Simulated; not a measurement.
Theory: DFT PBE, scalar-relativistic, plane waves, PAW. All cells share a 420 eV cutoff and Γ-centred k meshes spaced at most about 0.3 Å⁻¹ (about 0.25 or finer for metals, 2π included). Spin is collinear.

Temperature and zero-point effects are left out.

Compare these two cells of PdRhC4N4, each relaxed at this level.

1. (opposed, unequal moments (Rh +1.1, Pd -0.4 μB) on the magnetic atoms; signs in the order of the file + 0 0 0 0 − 0 0 0 0)

```
CELL_PARAMETERS angstrom
5.99359 0.00000 0.00000
0.00000 5.99359 0.00000
0.00000 0.00000 5.99359
ATOMIC_POSITIONS crystal
Rh 0.50000 0.50000 0.50000
C 0.19485 0.19485 0.19485
C 0.19485 0.80515 0.80515
C 0.80515 0.19485 0.80515
C 0.80515 0.80515 0.19485
Pd 0.00000 0.00000 0.00000
N 0.30881 0.30881 0.30881
N 0.30881 0.69119 0.69119
N 0.69119 0.30881 0.69119
N 0.69119 0.69119 0.30881
```

2. (opposed, unequal moments (Rh +0.6, Pd -0.4 μB) on the magnetic atoms; signs in the order of the file + 0 0 0 0 − 0 0 0 0)

```
CELL_PARAMETERS angstrom
6.01105 0.00000 0.00000
0.00000 6.01105 0.00000
0.00000 0.00000 6.01105
ATOMIC_POSITIONS crystal
Rh 0.00000 0.00000 0.00000
C 0.18795 0.18795 0.18795
C 0.18795 0.81205 0.81205
C 0.81205 0.18795 0.81205
C 0.81205 0.81205 0.18795
Pd 0.50000 0.50000 0.50000
N 0.30137 0.30137 0.30137
N 0.30137 0.69863 0.69863
N 0.69863 0.30137 0.69863
N 0.69863 0.69863 0.30137
```

Question: Which placement of the atoms is lower in energy, and by how much?

Answer: Cell 2 is lower, by 32 meV/atom. The two share one framework of sites and differ in which element sits where. Cell 1 has space group P-43m (No. 215), 21.5 Å³/atom and no gap on its mesh; cell 2 has space group P-43m (No. 215), 21.7 Å³/atom and no gap. The shortest distance is 1.18 Å (C–N) in cell 1 and 1.18 Å (C–N) in cell 2. Even the lower one lies +0.81 eV/atom against the reference forms of the elements (uncorrected), so neither is stable at this level. In cell 1, around Rh lie 4 N at 1.98 Å; C is surrounded by 1 N at 1.18 Å and 1 Pd at 2.02 Å; around Pd lie 4 C at 2.02 Å; around N lie 1 C at 1.18 Å and 1 Rh at 1.98 Å. In cell 2, around Rh lie 4 C at 1.96 Å; C has 1 N at 1.18 Å and 1 Rh at 1.96 Å; Pd is surrounded by 4 N at 2.07 Å; around N lie 1 C at 1.18 Å and 1 Pd at 2.07 Å. Both come from invented guesses.

The magnetic state reached may not be the lowest. Cells relaxed within their symmetry can be saddle points.
